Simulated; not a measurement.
These are results of DFT PBE, scalar-relativistic, plane waves, PAW, not measurements. All cells share a 420 eV cutoff and Γ-centred k meshes spaced about 0.3 Å⁻¹ or finer (0.25 for metals, 2π included). Collinear spin in cells that started with moments and kept them past the coarse steps, no spin elsewhere.

Temperature and zero-point effects are left out. All come from trial cells, and lower structures may exist.

Question: These unrelaxed guesses for RuBr₄ are each relaxed within their symmetry. Order them by the energy at which they end, lowest first.
A.

```
Ru Br
1.0
     4.25577   -4.52722    0.00000
     4.25577    4.52722    0.00000
     0.00000    0.00000    3.78662
Ru Br
1 4
Direct
  0.00000 0.00000 0.00000
  0.27967 0.27967 0.00000
  0.18155 0.81845 0.50000
  0.81845 0.18155 0.50000
  0.72033 0.72033 0.00000
```

B.

```
Ru Br
1.0
    -3.64544    3.64544    3.64544
     3.64544   -3.64544    3.64544
     3.64544    3.64544   -3.64544
Ru Br
1 4
Direct
  0.00000 0.00000 0.00000
  0.34400 0.34400 0.34400
  0.65600 0.00000 0.00000
  0.00000 0.00000 0.65600
  0.00000 0.65600 0.00000
```

Answer: A (ends in Cmmm, 0 meV/atom), B (ends in I-43m, 158 meV/atom).

No dispersion correction is applied, so the spacing and binding between layers, chains or molecules are poorly described (Cmmm, I-43m), and this can change margins and order among such cells. The magnetic state reached may not be the lowest. Cells relaxed within their symmetry can be saddle points. Some types were kept out of the candidates beforehand, so the set may lack a known form.

Run times: 4 of the runs behind this (PBE cell relaxation; inputs of 5 atoms) took 19 s to 8 min of wall time each, on one thread of Intel Xeon at 2.7 GHz. Launch command: `dft run input.yaml --threads 1 --pin off --max-ram 2560MiB --backend cpu --events-out ev --progress --plain --runs-dir out`. The hosts were shared with other jobs. The program was a development build.
